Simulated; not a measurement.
Input, command and steps of a relaxation.

```yaml
crystal:
  lattice:
    - [3.5964676563, 0.0, 0.0]
    - [-1.7982338282, 3.1146323543, 0.0]
    - [0.0, 0.0, 10.5750922906]
  atoms:
    - { symbol: Sc, position: [0.0, 0.0, 0.5] }
    - { symbol: Sc, position: [0.0, 0.0, 0.0] }
    - { symbol: Nb, position: [0.6666666667, 0.3333333333, 0.25] }
    - { symbol: Nb, position: [0.3333333333, 0.6666666667, 0.75] }
    - { symbol: "N", position: [0.6666666667, 0.3333333333, 0.383] }
    - { symbol: "N", position: [0.3333333333, 0.6666666667, 0.883] }
    - { symbol: "N", position: [0.6666666667, 0.3333333333, 0.117] }
    - { symbol: "N", position: [0.3333333333, 0.6666666667, 0.617] }
basis:
  ecutwfc: 420
kpoints:
  mp_grid: { grid: [6, 6, 2] }
hamiltonian:
  xc: pbe
scf:
  occupations: { method: gaussian, width: 0.1 }
  lower_state_search: "off"
output:
  forces: true
  stress: true
  eigenvalues: true
relax:
  adjacent_minimum: "off"
  f_tol: 0.04
  max_steps: 70
  cell: { stress_tol: 0.4 }
```

```bash
dft run input.yaml --threads 1 --pin off --max-ram 2560MiB --backend cpu --events-out ev --progress --plain --runs-dir out
```

Method: DFT PBE, scalar-relativistic, plane waves, PAW.

Of 10 frames 10 are shown, positions in Å and forces in eV/Å; the SCF threshold varies from step to step. Steps run on the plane waves of an earlier cell, with a Pulay correction in the pressure. The basis is chosen afresh for the last frame, the zero of the energies, and at times for earlier ones too; energy and pressure step there, also at an unchanged geometry. Here that happened at step 7 (-8 meV/atom, 0.6 GPa); the frames before carry an error of that size.

```xyz
8
Lattice="3.5965 0.0000 0.0000 -1.7982 3.1146 0.0000 0.0000 0.0000 10.5751" Properties=species:S:1:pos:R:3:forces:R:3 pbc="T T T" step=1 free_energy_over_end_meV_per_atom=3581.58 pressure_GPa=62.48
Sc    0.0000    0.0000    5.2875    0.0000    0.0000    0.0000
Sc    0.0000    0.0000    0.0000    0.0000    0.0000    0.0000
Nb    1.7982    1.0382    2.6438    0.0000    0.0000    0.0000
Nb    0.0000    2.0764    7.9313    0.0000    0.0000    0.0000
N     1.7982    1.0382    4.0503    0.0000    0.0000   30.8887
N     0.0000    2.0764    9.3378    0.0000    0.0000   30.8887
N     1.7982    1.0382    1.2373    0.0000    0.0000  -30.8887
N     0.0000    2.0764    6.5248    0.0000    0.0000  -30.8887
8
Lattice="3.5229 0.0000 0.0000 -1.7615 3.0509 0.0000 0.0000 0.0000 10.5068" Properties=species:S:1:pos:R:3:forces:R:3 pbc="T T T" step=2 free_energy_over_end_meV_per_atom=1383.99 pressure_GPa=44.99
Sc    0.0000    0.0000    5.2534    0.0000    0.0000    0.0000
Sc    0.0000    0.0000    0.0000    0.0000    0.0000    0.0000
Nb    1.7615    1.0170    2.6267    0.0000    0.0000    0.0000
Nb    0.0000    2.0340    7.8801    0.0000    0.0000    0.0000
N     1.7615    1.0170    4.2174    0.0000    0.0000   17.3465
N     0.0000    2.0340    9.4708    0.0000    0.0000   17.3465
N     1.7615    1.0170    1.0360    0.0000    0.0000  -17.3465
N     0.0000    2.0340    6.2894    0.0000    0.0000  -17.3465
8
Lattice="3.4659 0.0000 0.0000 -1.7330 3.0016 0.0000 0.0000 0.0000 11.0111" Properties=species:S:1:pos:R:3:forces:R:3 pbc="T T T" step=3 free_energy_over_end_meV_per_atom=237.99 pressure_GPa=13.58
Sc    0.0000    0.0000    5.5055    0.0000    0.0000    0.0000
Sc    0.0000    0.0000    0.0000    0.0000    0.0000    0.0000
Nb    1.7330    1.0005    2.7528    0.0000    0.0000    0.0000
Nb    0.0000    2.0011    8.2583    0.0000    0.0000    0.0000
N     1.7330    1.0005    4.5507    0.0000    0.0000    4.0102
N     0.0000    2.0011   10.0563    0.0000    0.0000    4.0102
N     1.7330    1.0005    0.9548    0.0000    0.0000   -4.0102
N     0.0000    2.0011    6.4604    0.0000    0.0000   -4.0102
8
Lattice="3.3626 0.0000 0.0000 -1.6813 2.9121 0.0000 0.0000 0.0000 11.5397" Properties=species:S:1:pos:R:3:forces:R:3 pbc="T T T" step=4 free_energy_over_end_meV_per_atom=48.65 pressure_GPa=5.25
Sc    0.0000    0.0000    5.7698    0.0000    0.0000    0.0000
Sc    0.0000    0.0000    0.0000    0.0000    0.0000    0.0000
Nb    1.6813    0.9707    2.8849    0.0000    0.0000    0.0000
Nb    0.0000    1.9414    8.6548    0.0000    0.0000    0.0000
N     1.6813    0.9707    4.7709    0.0000    0.0000    0.5137
N     0.0000    1.9414   10.5408    0.0000    0.0000    0.5137
N     1.6813    0.9707    0.9989    0.0000    0.0000   -0.5137
N     0.0000    1.9414    6.7688    0.0000    0.0000   -0.5137
8
Lattice="3.3043 0.0000 0.0000 -1.6521 2.8616 0.0000 0.0000 0.0000 11.9919" Properties=species:S:1:pos:R:3:forces:R:3 pbc="T T T" step=5 free_energy_over_end_meV_per_atom=10.09 pressure_GPa=0.60
Sc    0.0000    0.0000    5.9959    0.0000    0.0000    0.0000
Sc    0.0000    0.0000    0.0000    0.0000    0.0000    0.0000
Nb    1.6521    0.9539    2.9980    0.0000    0.0000    0.0000
Nb    0.0000    1.9077    8.9939    0.0000    0.0000    0.0000
N     1.6521    0.9539    4.9183    0.0000    0.0000   -0.0022
N     0.0000    1.9077   10.9143    0.0000    0.0000   -0.0022
N     1.6521    0.9539    1.0776    0.0000    0.0000    0.0022
N     0.0000    1.9077    7.0736    0.0000    0.0000    0.0022
8
Lattice="3.2869 0.0000 0.0000 -1.6434 2.8465 0.0000 0.0000 0.0000 12.0877" Properties=species:S:1:pos:R:3:forces:R:3 pbc="T T T" step=6 free_energy_over_end_meV_per_atom=8.73 pressure_GPa=0.22
Sc    0.0000    0.0000    6.0439    0.0000    0.0000    0.0000
Sc    0.0000    0.0000    0.0000    0.0000    0.0000    0.0000
Nb    1.6434    0.9488    3.0219    0.0000    0.0000    0.0000
Nb    0.0000    1.8977    9.0658    0.0000    0.0000    0.0000
N     1.6434    0.9488    4.9469    0.0000    0.0000   -0.0121
N     0.0000    1.8977   10.9907    0.0000    0.0000   -0.0121
N     1.6434    0.9488    1.0970    0.0000    0.0000    0.0121
N     0.0000    1.8977    7.1409    0.0000    0.0000    0.0121
8
Lattice="3.2869 0.0000 0.0000 -1.6434 2.8465 0.0000 0.0000 0.0000 12.0877" Properties=species:S:1:pos:R:3:forces:R:3 pbc="T T T" step=7 free_energy_over_end_meV_per_atom=0.48 pressure_GPa=0.82
Sc    0.0000    0.0000    6.0439    0.0000    0.0000    0.0000
Sc    0.0000    0.0000    0.0000    0.0000    0.0000    0.0000
Nb    1.6434    0.9488    3.0219    0.0000    0.0000    0.0000
Nb    0.0000    1.8977    9.0658    0.0000    0.0000    0.0000
N     1.6434    0.9488    4.9469    0.0000    0.0000    0.0145
N     0.0000    1.8977   10.9907    0.0000    0.0000    0.0145
N     1.6434    0.9488    1.0970    0.0000    0.0000   -0.0145
N     0.0000    1.8977    7.1409    0.0000    0.0000   -0.0145
8
Lattice="3.2872 0.0000 0.0000 -1.6436 2.8468 0.0000 0.0000 0.0000 12.1563" Properties=species:S:1:pos:R:3:forces:R:3 pbc="T T T" step=8 free_energy_over_end_meV_per_atom=0.26 pressure_GPa=-0.37
Sc    0.0000    0.0000    6.0781    0.0000    0.0000    0.0000
Sc    0.0000    0.0000    0.0000    0.0000    0.0000    0.0000
Nb    1.6436    0.9489    3.0391    0.0000    0.0000    0.0000
Nb    0.0000    1.8979    9.1172    0.0000    0.0000    0.0000
N     1.6436    0.9489    4.9678    0.0000    0.0000    0.0412
N     0.0000    1.8979   11.0459    0.0000    0.0000    0.0412
N     1.6436    0.9489    1.1103    0.0000    0.0000   -0.0412
N     0.0000    1.8979    7.1885    0.0000    0.0000   -0.0412
8
Lattice="3.2832 0.0000 0.0000 -1.6416 2.8433 0.0000 0.0000 0.0000 12.1501" Properties=species:S:1:pos:R:3:forces:R:3 pbc="T T T" step=9 free_energy_over_end_meV_per_atom=0.11 pressure_GPa=0.00
Sc    0.0000    0.0000    6.0751    0.0000    0.0000    0.0000
Sc    0.0000    0.0000    0.0000    0.0000    0.0000    0.0000
Nb    1.6416    0.9478    3.0375    0.0000    0.0000    0.0000
Nb    0.0000    1.8955    9.1126    0.0000    0.0000    0.0000
N     1.6416    0.9478    4.9668    0.0000    0.0000   -0.0070
N     0.0000    1.8955   11.0418    0.0000    0.0000   -0.0070
N     1.6416    0.9478    1.1083    0.0000    0.0000    0.0070
N     0.0000    1.8955    7.1834    0.0000    0.0000    0.0070
8
Lattice="3.2832 0.0000 0.0000 -1.6416 2.8433 0.0000 0.0000 0.0000 12.1501" Properties=species:S:1:pos:R:3:forces:R:3 pbc="T T T" step=10 free_energy_over_end_meV_per_atom=0.00 pressure_GPa=0.01
Sc    0.0000    0.0000    6.0751    0.0000    0.0000    0.0000
Sc    0.0000    0.0000    0.0000    0.0000    0.0000    0.0000
Nb    1.6416    0.9478    3.0375    0.0000    0.0000    0.0000
Nb    0.0000    1.8955    9.1126    0.0000    0.0000    0.0000
N     1.6416    0.9478    4.9668    0.0000    0.0000   -0.0070
N     0.0000    1.8955   11.0418    0.0000    0.0000   -0.0070
N     1.6416    0.9478    1.1083    0.0000    0.0000    0.0070
N     0.0000    1.8955    7.1834    0.0000    0.0000    0.0070
```

The start puts this composition into another compound's structure type, which needn't suit it. At the end the space group is P6_3/mmc (tolerance 0.05 Å).

It took 37 s on 1 thread of Arm Neoverse V2, on a shared host, peak memory 0.41 GiB.

The k mesh is coarse.